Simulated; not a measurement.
All numbers below come from an electronic-structure code, DFT PBE, scalar-relativistic, plane waves, PAW. Settings: cutoff 420 eV, Γ-centred meshes spaced at most about 0.3 Å⁻¹, and about 0.25 Å⁻¹ or finer for metals (2π included), Gaussian smearing. Spin is collinear.

All energies are static (0 K, no zero-point motion).

Two relaxed structures of Mn3B2P:

1. (parallel moments up to 0.9 μB) Space group P-3m1 (No. 164), trigonal, a = 3.530 Å, c = 5.280 Å. Around Mn on a site of symmetry 3m lie 1 B at 2.04 Å, 3 P at 2.27 Å, 3 B at 2.38 Å and 3 Mn at 2.61 Å; around Mn on a site of symmetry -3m lie 6 B at 2.08 Å, 6 Mn at 2.61 Å and 2 P at 2.64 Å; around B lie 4 Mn at 2.04–2.08 Å, 3 B at 2.20 Å and 3 Mn at 2.38 Å; around P lie 6 Mn at 2.27 Å and 2 Mn at 2.64 Å.

2. (parallel moments up to 2.0 μB, with smaller opposite ones on B) Space group P-3m1 (No. 164), trigonal, a = 3.041 Å, c = 7.775 Å. Mn on a site of symmetry 3m has 3 B at 2.05 Å and 3 P at 2.42 Å; Mn on a site of symmetry -3m is surrounded by 6 B at 2.10 Å; P has 6 Mn at 2.42 Å; B is surrounded by 6 Mn at 2.05–2.10 Å.

**Question.** Which is lower in energy, and by how much?

**Answer.** Cell 2 is lower, by 21 meV/atom. Cell 1 has space group P-3m1 (No. 164), 9.5 Å³/atom and no gap on its mesh; cell 2 has space group P-3m1 (No. 164), 10.4 Å³/atom and no gap. Counting B or P atoms around Mn (for each partner element, those within 1.25 times its shortest distance or 1.15 times the sum of covalent radii, where it is the nearest in units of that sum or under 1.3; a plus sign parts groups by distance over the sum of covalent radii; a slash parts the counts of unlike sites), cell 1 has Mn 4+3/6+2 and cell 2 has Mn 6. The lower one is the more open, so pressure narrows the difference. Both come from invented guesses. The lowest form computed is the arrangement of cell 2 with opposed moments near 1.7 μB (P-3m1), 17 meV/atom below it.

For metals, differences of a few meV/atom aren't resolved. Another magnetic order may lie lower. Cells relaxed within their symmetry can be saddle points. Some structure types and database cells were kept out of the candidates from the start, so a known form may be missing.
